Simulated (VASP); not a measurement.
# SrZrO3 in VASP: one cell, several levels of theory

Aim: gap, levels, forces and stress of SrZrO3 in the cubic perovskite structure at fixed geometry. Runs: PBE, r2SCAN, LDA, PBEsol, PBE+SOC.

The runs shown are made with VASP 6.6.1. PAW datasets, plane waves. Computed at 0 K without zero-point motion; spin polarisation is off.

## Step 1: The system as given

The cell comes from an earlier relaxation with r2SCAN in another program.

It is cubic, Pm-3m (No. 221); conventional cell a = 4.148 Å, 14.27 Å³ an atom. Around Sr lie 12 O at 2.93 Å; around Zr lie 6 O at 2.07 Å; around O lie 2 Zr at 2.07 Å and 4 Sr at 2.93 Å.

Structure file:

```cif
data_structure
_symmetry_space_group_name_H-M 'Pm-3m'
_symmetry_Int_Tables_number 221
_cell_length_a 4.1477
_cell_length_b 4.1477
_cell_length_c 4.1477
_cell_angle_alpha 90.000
_cell_angle_beta 90.000
_cell_angle_gamma 90.000
_cell_volume 71.35
loop_
_atom_site_label
_atom_site_type_symbol
_atom_site_symmetry_multiplicity
_atom_site_Wyckoff_symbol
_atom_site_fract_x
_atom_site_fract_y
_atom_site_fract_z
_atom_site_occupancy
Sr1 Sr 1 a 0.00000 0.00000 0.00000 1
Zr1 Zr 1 b 0.50000 0.50000 0.50000 1
O1 O 3 c 0.50000 0.50000 0.00000 1
```

## Step 2: Single point with PBE

Contents of INCAR:

```
ENCUT = 520.000000
SIGMA = 0.020000
EDIFF = 1.00e-07
GGA = PE
PREC = Accurate
IBRION = -1
ISIF = 2
ISMEAR = -1
NBANDS = 28
NELM = 120
NSW = 0
LASPH = .TRUE.
LCHARG = .FALSE.
LWAVE = .FALSE.
LREAL = .FALSE.
```

Contents of KPOINTS:

```
KPOINTS created by Atomic Simulation Environment
0
Gamma
6 6 6
0 0 0
```

Contents of KPOINTS_OPT:

```
special points
4
Reciprocal
0.0000000000 0.0000000000 0.0000000000 1
0.0000000000 0.5000000000 0.0000000000 1
0.5000000000 0.5000000000 0.0000000000 1
0.5000000000 0.5000000000 0.5000000000 1
```

Contents of POSCAR:

```
Sr Zr O
 1.0000000000000000
     4.1476675935041571    0.0000000000000000    0.0000000000000000
     0.0000000000000000    4.1476675935041571    0.0000000000000000
     0.0000000000000000    0.0000000000000000    4.1476675935041571
 Sr  Zr  O
   1   1   3
Cartesian
 -0.0000000000000000  0.0000000000000000  0.0000000000000000
  2.0738337967520790  2.0738337967520790  2.0738337967520790
  2.0738337967520790  2.0738337967520790  0.0000000000000000
  2.0738337967520790  0.0000000000000000  2.0738337967520790
  0.0000000000000000  2.0738337967520790  2.0738337967520790
```

The run uses the recommended PBE PAW datasets (40 valence electrons a neutral cell).

The run is started by

```console
$ mpirun -np 1 vasp_std
```

Standard output, without the iteration lines:

```text
POSCAR found type information on POSCAR SrZrO
 POSCAR found :  3 types and       5 ions
 LDA part: xc-table for (Slater+PW92), standard interpolation
 POSCAR, INCAR and KPOINTS ok, starting setup
 FFT: planning ... GRIDC
 FFT: planning ... GRID_SOFT
 FFT: planning ... GRID
 WAVECAR not read
 entering main loop
 Start KPOINTS_OPT (optional k-point list driver)
k-point batch [1-4\4]
```

OSZICAR:

```text
N       E                     dE             d eps       ncg     rms          rms(c)
DAV:   1     0.302159846494E+03    0.30216E+03   -0.22587E+04  1120   0.143E+03
DAV:   2    -0.287862806400E+02   -0.33095E+03   -0.32092E+03  1360   0.359E+02
DAV:   3    -0.482809017488E+02   -0.19495E+02   -0.19427E+02  1788   0.794E+01
DAV:   4    -0.487442961114E+02   -0.46339E+00   -0.46268E+00  1580   0.103E+01
DAV:   5    -0.487533860009E+02   -0.90899E-02   -0.90888E-02  1584   0.118E+00    0.312E+01
DAV:   6    -0.414036760140E+02    0.73497E+01   -0.36926E+01  1388   0.363E+01    0.155E+01
DAV:   7    -0.413516835961E+02    0.51992E-01   -0.24325E+00  1508   0.863E+00    0.105E+01
DAV:   8    -0.413410013853E+02    0.10682E-01   -0.32961E-01  1312   0.435E+00    0.107E+00
DAV:   9    -0.413329471456E+02    0.80542E-02   -0.75027E-02  1552   0.153E+00    0.654E-01
DAV:  10    -0.413340041494E+02   -0.10570E-02   -0.11611E-02  1604   0.794E-01    0.248E-01
DAV:  11    -0.413339677413E+02    0.36408E-04   -0.93212E-04  1420   0.229E-01    0.542E-02
DAV:  12    -0.413340339567E+02   -0.66215E-04   -0.13380E-04  1436   0.825E-02    0.341E-02
DAV:  13    -0.413340342873E+02   -0.33058E-06   -0.10987E-05  1580   0.243E-02    0.130E-02
DAV:  14    -0.413340337482E+02    0.53907E-06   -0.15966E-06  1556   0.834E-03    0.547E-03
DAV:  15    -0.413340333913E+02    0.35689E-06   -0.47997E-07  1396   0.455E-03    0.858E-04
DAV:  16    -0.413340333741E+02    0.17145E-07   -0.86811E-08   952   0.172E-03
   1 F= -.41334033E+02 E0= -.41334033E+02  d E =-.138113E-11
       N       E                     dE             ncg
DAV:   1     0.981498067122E+03   -0.43347E+04      224
DAV:   2    -0.289530288424E+03   -0.12710E+04      280
DAV:   3    -0.376462341854E+03   -0.86932E+02      368
DAV:   4    -0.378799862100E+03   -0.23375E+01      328
DAV:   5    -0.378850429489E+03   -0.50567E-01      324
DAV:   6    -0.378850874631E+03   -0.44514E-03      328
DAV:   7    -0.378850881476E+03   -0.68451E-05      316
DAV:   8    -0.378850881540E+03   -0.64282E-07      280
```

The lines after F= are the extra pass for the points of KPOINTS_OPT, at fixed density; their E is not a total energy.

From OUTCAR:

```text
k-points           NKPTS =     20   k-points in BZ     NKDIM =     20   number of bands    NBANDS=     28

   NELECT =      40.0000    total number of electrons

   dimension x,y,z NGX =    32 NGY =   32 NGZ =   32
   dimension x,y,z NGXF=    64 NGYF=   64 NGZF=   64

  energy-cutoff  :      520.00
  volume of cell :       71.35
      direct lattice vectors                 reciprocal lattice vectors
     4.147667594  0.000000000  0.000000000     0.241099359  0.000000000  0.000000000
     0.000000000  4.147667594  0.000000000     0.000000000  0.241099359  0.000000000
     0.000000000  0.000000000  4.147667594     0.000000000  0.000000000  0.241099359

 k-points in reciprocal lattice and weights: KPOINTS created by Atomic Simulation Env
   0.00000000  0.00000000  0.00000000       0.005
   0.16666667  0.00000000  0.00000000       0.028
   0.33333333  0.00000000  0.00000000       0.028
   0.50000000  0.00000000  0.00000000       0.014
   0.16666667  0.16666667  0.00000000       0.056
   0.33333333  0.16666667  0.00000000       0.111
   0.50000000  0.16666667  0.00000000       0.056
   0.33333333  0.33333333  0.00000000       0.056
[... 12 more k-points ...]

 E-fermi :   4.2392

 k-point     1 :       0.0000    0.0000    0.0000
  band No.  band energies     occupation
      1     -43.1053      2.00000
      2     -29.7319      2.00000
      3     -21.3029      2.00000
      4     -21.3029      2.00000
      5     -21.3029      2.00000
      6     -12.8244      2.00000
      7     -12.4308      2.00000
      8     -12.4308      2.00000
      9     -11.6774      2.00000
     10     -11.6774      2.00000
     11     -11.6774      2.00000
     12       1.9726      2.00000
     13       1.9726      2.00000
     14       1.9726      2.00000
     15       2.7677      2.00000
     16       2.7677      2.00000
     17       2.7677      2.00000
     18       3.4714      2.00000
     19       3.4714      2.00000
     20       3.4714      2.00000
     21       7.1139      0.00000
     22       7.1139      0.00000
     23       7.1139      0.00000
     24       8.3492      0.00000
     25       8.7381      0.00000
     26       8.7381      0.00000
     27      11.5134      0.00000
     28      11.5136      0.00000

 k-point     2 :       0.1667    0.0000    0.0000
  band No.  band energies     occupation
      1     -43.1043      2.00000
      2     -29.7300      2.00000
      3     -21.3774      2.00000
      4     -21.3009      2.00000
      5     -21.3009      2.00000
      6     -12.8903      2.00000
      7     -12.4250      2.00000
      8     -12.2464      2.00000
      9     -11.6738      2.00000
     10     -11.6738      2.00000
     11     -11.5173      2.00000
     12       1.6332      2.00000
     13       1.9125      2.00000
     14       1.9125      2.00000
     15       2.5173      2.00000
     16       2.5173      2.00000
     17       2.5901      2.00000
     18       2.6895      2.00000
     19       3.4103      2.00000
     20       3.4103      2.00000
     21       7.2089      0.00000
     22       7.7176      0.00000
     23       7.7176      0.00000
     24       8.8916      0.00000
     25       9.1203      0.00000
     26       9.1210      0.00000
     27      11.5157      0.00000
     28      11.6563      0.00000

 k-point     3 :       0.3333    0.0000    0.0000
  band No.  band energies     occupation
      1     -43.1022      2.00000
      2     -29.7263      2.00000
      3     -21.5189      2.00000
      4     -21.2969      2.00000
      5     -21.2969      2.00000
      6     -13.0865      2.00000
      7     -12.4133      2.00000
      8     -11.6986      2.00000
      9     -11.6665      2.00000
     10     -11.6665      2.00000
     11     -11.2779      2.00000
     12       0.6009      2.00000
     13       1.7906      2.00000
     14       1.7906      2.00000
     15       1.8398      2.00000
     16       2.0945      2.00000
     17       2.0945      2.00000
     18       2.2758      2.00000
     19       3.3479      2.00000
     20       3.3479      2.00000
     21       7.4257      0.00000
     22       8.9364      0.00000
     23       8.9364      0.00000
     24       9.7157      0.00000
     25       9.8936      0.00000
     26      10.4526      0.00000
     27      11.1522      0.00000
     28      11.5154      0.00000

[... the tables of k-points 4 to 20 left out ...]

  Total        1.3947074      1.3947074      1.3947074     -0.0000000     -0.0000000      0.0000000
  in kB       31.3171219     31.3171219     31.3171219     -0.0000000     -0.0000000      0.0000000
  external PRESSURE =      31.3171219 kB  Pullay stress =       0.0000000 kB

 POSITION                                       TOTAL-FORCE (eV/Angst)
 -----------------------------------------------------------------------------------
      0.00000      0.00000      0.00000         0.000000      0.000000      0.000000
      2.07383      2.07383      2.07383         0.000000      0.000000      0.000000
      2.07383      2.07383      0.00000         0.000000      0.000000      0.000000
      2.07383      0.00000      2.07383         0.000000      0.000000      0.000000
      0.00000      2.07383      2.07383         0.000000      0.000000      0.000000
 -----------------------------------------------------------------------------------
    total drift:                                0.000000     -0.000000     -0.000000

  FREE ENERGIE OF THE ION-ELECTRON SYSTEM (eV)
  ---------------------------------------------------
  free  energy   TOTEN  =       -41.3340333741 eV

  energy  without entropy=      -41.3340333741  energy(sigma->0) =      -41.33403337
```

It took 50 s on 1 MPI rank of Intel Xeon Platinum 8488C, shared host; peak memory 0.2 GiB.

The levels at the points of KPOINTS_OPT are read from vasprun.xml.

Near the gap, in eV above the top of the last filled band v; c is the band after it:

```tsv
point	v−1	v	c	c+1
Γ	-0.29	-0.29	3.35	3.35
X	-0.44	-0.44	3.79	5.88
M	-0.74	-0.07	5.88	5.88
R	0.00	0.00	6.10	6.10
```

The PBE gap is 3.35 eV and indirect (R to Γ), with 3.64 eV as the least direct one. Pressure: 3.13 GPa; the forces vanish within 0.01 eV/Å.

## Step 3: Single point with r2SCAN

Contents of INCAR:

```
ENCUT = 520.000000
SIGMA = 0.010000
EDIFF = 1.00e-07
ALGO = Normal
METAGGA = R2SCAN
PREC = Accurate
IBRION = -1
ISIF = 2
ISMEAR = 0
NBANDS = 28
NELM = 120
NSW = 0
LASPH = .TRUE.
LCHARG = .TRUE.
LELF = .TRUE.
LWAVE = .FALSE.
LREAL = .FALSE.
```

KPOINTS is that of step 2.

KPOINTS_OPT is that of step 2.

POSCAR is that of step 2.

The run is started by

```console
$ mpirun -np 1 vasp_std
```

Standard output, without the iteration lines:

```text
POSCAR found type information on POSCAR SrZrO
 POSCAR found :  3 types and       5 ions
 -----------------------------------------------------------------------------
|                                                                             |
|                                                                             |
|     You enforced a specific xc type in the INCAR file but a different       |
|     I HOPE YOU KNOW WHAT YOU ARE DOING!                                     |
|                                                                             |
 -----------------------------------------------------------------------------

 LDA part: xc-table for (None), standard interpolation
 POSCAR, INCAR and KPOINTS ok, starting setup
 FFT: planning ... GRIDC
 FFT: planning ... GRID_SOFT
 FFT: planning ... GRID
 WAVECAR not read
 entering main loop
 Start KPOINTS_OPT (optional k-point list driver)
k-point batch [1-4\4]
```

OSZICAR:

```text
N       E                     dE             d eps       ncg     rms          rms(c)
DAV:   1     0.264360319222E+03    0.26436E+03   -0.23031E+04  1120   0.146E+03
DAV:   2    -0.741820876749E+02   -0.33854E+03   -0.32825E+03  1360   0.369E+02
DAV:   3    -0.956007794016E+02   -0.21419E+02   -0.21337E+02  1912   0.816E+01
DAV:   4    -0.961390555998E+02   -0.53828E+00   -0.53721E+00  1596   0.107E+01
DAV:   5    -0.961472661222E+02   -0.82105E-02   -0.82096E-02  1620   0.117E+00    0.322E+01
DAV:   6    -0.732402882175E+02    0.22907E+02   -0.22862E+01  1572   0.330E+01    0.131E+01
DAV:   7    -0.735720591182E+02   -0.33177E+00   -0.17176E+00  1472   0.775E+00    0.721E+00
DAV:   8    -0.736868683006E+02   -0.11481E+00   -0.85127E-01  1208   0.604E+00    0.208E+00
DAV:   9    -0.736239994564E+02    0.62869E-01   -0.22691E-01  1376   0.268E+00    0.452E-01
DAV:  10    -0.736244624571E+02   -0.46300E-03   -0.14130E-02  1604   0.625E-01    0.206E-01
DAV:  11    -0.736253309647E+02   -0.86851E-03   -0.41983E-03  1404   0.393E-01    0.195E-01
DAV:  12    -0.736251079287E+02    0.22304E-03   -0.55537E-04  1356   0.146E-01    0.664E-02
DAV:  13    -0.736250600566E+02    0.47872E-04   -0.17110E-04  1432   0.773E-02    0.141E-02
DAV:  14    -0.736250583975E+02    0.16591E-05   -0.25036E-05  1508   0.285E-02    0.653E-03
DAV:  15    -0.736250585080E+02   -0.11050E-06   -0.17909E-06  1556   0.811E-03    0.269E-03
DAV:  16    -0.736250583883E+02    0.11968E-06   -0.17464E-07   960   0.247E-03    0.558E-04
DAV:  17    -0.736250583138E+02    0.74543E-07   -0.16700E-08   768   0.738E-04
   1 F= -.73625058E+02 E0= -.73625058E+02  d E =-.727060E-14
       N       E                     dE             ncg
DAV:   1     0.913451284696E+03   -0.44028E+04      224
DAV:   2    -0.416103483194E+03   -0.13296E+04      280
DAV:   3    -0.504635839806E+03   -0.88532E+02      368
DAV:   4    -0.506752085577E+03   -0.21162E+01      312
DAV:   5    -0.506803138184E+03   -0.51053E-01      344
DAV:   6    -0.506803660375E+03   -0.52219E-03      312
DAV:   7    -0.506803671163E+03   -0.10789E-04      328
DAV:   8    -0.506803671255E+03   -0.92007E-07      296
```

From OUTCAR:

```text
k-points           NKPTS =     20   k-points in BZ     NKDIM =     20   number of bands    NBANDS=     28

   NELECT =      40.0000    total number of electrons

   dimension x,y,z NGX =    32 NGY =   32 NGZ =   32
   dimension x,y,z NGXF=    64 NGYF=   64 NGZF=   64

  energy-cutoff  :      520.00
  volume of cell :       71.35
      direct lattice vectors                 reciprocal lattice vectors
     4.147667594  0.000000000  0.000000000     0.241099359  0.000000000  0.000000000
     0.000000000  4.147667594  0.000000000     0.000000000  0.241099359  0.000000000
     0.000000000  0.000000000  4.147667594     0.000000000  0.000000000  0.241099359

 k-points in reciprocal lattice and weights: KPOINTS created by Atomic Simulation Env
   0.00000000  0.00000000  0.00000000       0.005
   0.16666667  0.00000000  0.00000000       0.028
   0.33333333  0.00000000  0.00000000       0.028
   0.50000000  0.00000000  0.00000000       0.014
   0.16666667  0.16666667  0.00000000       0.056
   0.33333333  0.16666667  0.00000000       0.111
   0.50000000  0.16666667  0.00000000       0.056
   0.33333333  0.33333333  0.00000000       0.056
[... 12 more k-points ...]

 E-fermi :   3.4946

 k-point     1 :       0.0000    0.0000    0.0000
  band No.  band energies     occupation
      1     -44.9000      2.00000
      2     -31.1619      2.00000
      3     -22.3802      2.00000
      4     -22.3802      2.00000
      5     -22.3802      2.00000
      6     -14.1251      2.00000
      7     -13.7577      2.00000
      8     -13.7577      2.00000
      9     -12.4908      2.00000
     10     -12.4908      2.00000
     11     -12.4908      2.00000
     12       1.6138      2.00000
     13       1.6138      2.00000
     14       1.6138      2.00000
     15       2.4141      2.00000
     16       2.4141      2.00000
     17       2.4141      2.00000
     18       3.1255      2.00000
     19       3.1255      2.00000
     20       3.1255      2.00000
     21       7.3254      0.00000
     22       7.3254      0.00000
     23       7.3254      0.00000
     24       8.7966      0.00000
     25       8.9613      0.00000
     26       8.9613      0.00000
     27      11.7409      0.00000
     28      11.7409      0.00000

 k-point     2 :       0.1667    0.0000    0.0000
  band No.  band energies     occupation
      1     -44.8988      2.00000
      2     -31.1600      2.00000
      3     -22.4668      2.00000
      4     -22.3781      2.00000
      5     -22.3781      2.00000
      6     -14.1530      2.00000
      7     -13.7523      2.00000
      8     -13.5486      2.00000
      9     -12.4870      2.00000
     10     -12.4870      2.00000
     11     -12.3779      2.00000
     12       1.2721      2.00000
     13       1.5585      2.00000
     14       1.5585      2.00000
     15       2.1773      2.00000
     16       2.1773      2.00000
     17       2.2436      2.00000
     18       2.3515      2.00000
     19       3.0646      2.00000
     20       3.0646      2.00000
     21       7.4196      0.00000
     22       7.9224      0.00000
     23       7.9224      0.00000
     24       9.2705      0.00000
     25       9.3479      0.00000
     26       9.4178      0.00000
     27      11.7438      0.00000
     28      11.9687      0.00000

 k-point     3 :       0.3333    0.0000    0.0000
  band No.  band energies     occupation
      1     -44.8965      2.00000
      2     -31.1562      2.00000
      3     -22.6304      2.00000
      4     -22.3740      2.00000
      5     -22.3740      2.00000
      6     -14.3030      2.00000
      7     -13.7415      2.00000
      8     -12.9716      2.00000
      9     -12.4795      2.00000
     10     -12.4795      2.00000
     11     -12.1862      2.00000
     12       0.2072      2.00000
     13       1.4507      2.00000
     14       1.4507      2.00000
     15       1.5246      2.00000
     16       1.7601      2.00000
     17       1.7601      2.00000
     18       1.9387      2.00000
     19       2.9993      2.00000
     20       2.9993      2.00000
     21       7.6333      0.00000
     22       9.1492      0.00000
     23       9.1492      0.00000
     24      10.0273      0.00000
     25      10.1351      0.00000
     26      10.8578      0.00000
     27      11.4765      0.00000
     28      11.7453      0.00000

[... the tables of k-points 4 to 20 left out ...]

  Total        0.1534305      0.1534305      0.1534305     -0.0000000      0.0000000     -0.0000000
  in kB        3.4451674      3.4451674      3.4451674     -0.0000000      0.0000000     -0.0000000
  external PRESSURE =       3.4451674 kB  Pullay stress =       0.0000000 kB

 POSITION                                       TOTAL-FORCE (eV/Angst)
 -----------------------------------------------------------------------------------
      0.00000      0.00000      0.00000         0.000000      0.000000      0.000000
      2.07383      2.07383      2.07383         0.000000      0.000000      0.000000
      2.07383      2.07383      0.00000         0.000000      0.000000      0.000000
      2.07383      0.00000      2.07383         0.000000      0.000000      0.000000
      0.00000      2.07383      2.07383         0.000000      0.000000      0.000000
 -----------------------------------------------------------------------------------
    total drift:                                0.000000     -0.000000     -0.000000

  FREE ENERGIE OF THE ION-ELECTRON SYSTEM (eV)
  ---------------------------------------------------
  free  energy   TOTEN  =       -73.6250583138 eV

  energy  without entropy=      -73.6250583138  energy(sigma->0) =      -73.62505831
```

It took 1.9 min on 1 MPI rank of Intel Xeon Platinum 8488C, shared host; peak memory 0.21 GiB.

The levels at the points of KPOINTS_OPT are read from vasprun.xml.

Band energies at the special points (eV, zero at the top of v, the last band that the electrons fill by count):

```tsv
point	v−1	v	c	c+1
Γ	-0.32	-0.32	3.88	3.88
X	-0.47	-0.47	4.31	6.42
M	-0.78	-0.07	6.42	6.42
R	0.00	0.00	6.75	6.75
```

r2SCAN gives an indirect gap of 3.88 eV, from R to Γ; the least direct gap is 4.20 eV. The pressure is 0.34 GPa; the forces vanish within 0.01 eV/Å.

Density in a lattice plane of the grid's cell (edges 4.15 and 4.15 Å, at 0.500 of the third edge), which holds Zr and O.

Values in e/Å³, 12 rows by 12 columns:
```
0.03 0.04 0.08 0.24 0.92 3.18 5.37 3.18 0.92 0.24 0.08 0.04
0.08 0.08 0.08 0.16 0.42 1.05 1.58 1.05 0.42 0.16 0.08 0.08
0.29 0.24 0.16 0.14 0.27 0.56 0.78 0.56 0.27 0.14 0.16 0.24
1.34 0.92 0.42 0.27 0.60 1.57 2.24 1.57 0.60 0.27 0.42 0.92
5.12 3.18 1.05 0.56 1.57 3.81 4.91 3.81 1.57 0.56 1.05 3.18
8.09 5.37 1.58 0.78 2.24 4.91 5.76 4.91 2.24 0.78 1.58 5.37
5.12 3.18 1.05 0.56 1.57 3.81 4.91 3.81 1.57 0.56 1.05 3.18
1.34 0.92 0.42 0.27 0.60 1.57 2.24 1.57 0.60 0.27 0.42 0.92
0.29 0.24 0.16 0.14 0.27 0.56 0.78 0.56 0.27 0.14 0.16 0.24
0.08 0.08 0.08 0.16 0.42 1.05 1.58 1.05 0.42 0.16 0.08 0.08
0.03 0.04 0.08 0.24 0.92 3.18 5.37 3.18 0.92 0.24 0.08 0.04
0.02 0.03 0.08 0.29 1.34 5.12 8.09 5.12 1.34 0.29 0.08 0.03
```
Columns run along the first of these edges and rows up along the second, over one cell in 12 and 12 even steps from the bottom left corner. Atoms in the plane (fractional): Zr at (0.50, 0.50), O at (0.50, 0.00), O at (0.00, 0.50).

ELF in the same plane.

Values, 12 rows by 12 columns:
```
0.02 0.03 0.12 0.50 0.78 0.80 0.70 0.80 0.78 0.50 0.12 0.03
0.20 0.12 0.06 0.21 0.54 0.71 0.74 0.71 0.54 0.21 0.06 0.12
0.60 0.50 0.21 0.07 0.12 0.21 0.27 0.21 0.12 0.07 0.21 0.50
0.80 0.78 0.54 0.12 0.29 0.63 0.71 0.63 0.29 0.12 0.54 0.78
0.68 0.80 0.71 0.21 0.63 0.81 0.78 0.81 0.63 0.21 0.71 0.80
0.30 0.70 0.74 0.27 0.71 0.78 0.68 0.78 0.71 0.27 0.74 0.70
0.68 0.80 0.71 0.21 0.63 0.81 0.78 0.81 0.63 0.21 0.71 0.80
0.80 0.78 0.54 0.12 0.29 0.63 0.71 0.63 0.29 0.12 0.54 0.78
0.60 0.50 0.21 0.07 0.12 0.21 0.27 0.21 0.12 0.07 0.21 0.50
0.20 0.12 0.06 0.21 0.54 0.71 0.74 0.71 0.54 0.21 0.06 0.12
0.02 0.03 0.12 0.50 0.78 0.80 0.70 0.80 0.78 0.50 0.12 0.03
0.01 0.02 0.20 0.60 0.80 0.68 0.30 0.68 0.80 0.60 0.20 0.02
```
Columns run along the first of these edges and rows up along the second, over one cell in 12 and 12 even steps from the bottom left corner. Atoms in the plane (fractional): Zr at (0.50, 0.50), O at (0.50, 0.00), O at (0.00, 0.50).

Both are smooth fields of the valence electrons: close to the nuclei they are not physical.

Maxima of ELF outside the ion cores: 0.84 in the shell around O, 0.6 Å from O.

[end of part 1 of 3]
